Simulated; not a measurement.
# Two states of YFeO2

```xyz
8
Lattice="0.0000 5.5037 0.0000 -1.5888 0.9173 5.2861 1.5888 0.9173 5.2861" Properties=species:S:1:pos:R:3 pbc="T T T"
Y     0.0000    1.8346    2.6431
Y     0.0000    5.5037    7.9292
Fe    0.0000    0.0000    0.0000
Fe    0.0000    3.6691    5.2861
O     0.0000    3.6691    9.3966
O     0.0000    5.5037    4.1105
O     0.0000    1.8346    6.4618
O     0.0000    3.6691    1.1756
```

Single point with PBE. Cutoff 420 eV, PAW datasets, 4×6×6 Γ-centred k mesh, fermi-dirac filling (width 0.1 eV).

State A: Fe3 up, Fe4 up (collinear spin). State B: Fe3 down, Fe4 up (collinear spin).

**Question.** Compare the two self-consistent states.

**Answer.** State A is lower by 10.7 meV an atom at zero smearing.

| state | free energy (meV/atom) | largest moment in a small sphere (μB) | net moment (μB/cell) | gap on mesh (eV) | pressure (GPa) | largest force (eV/Å) |
| --- | --- | --- | --- | --- | --- | --- |
| A | 0.0 | 3.08 | 6.61 | metal | 6.7 | 0.89 |
| B | 10.4 | 3.12 | 0.00 | metal | 7.0 | 0.67 |

Origin: a known structure type with other elements, at an estimated volume, so it need not be a known compound. Caveats: semilocal functionals often miss the gap of such magnets; the k mesh is coarse if the cell is a metal.

Timing: of two timed runs behind this (inputs of 8 atoms), the shorter took 99 s of wall time and the longer 2 min, on one thread (processor not recorded). The program was a development build.
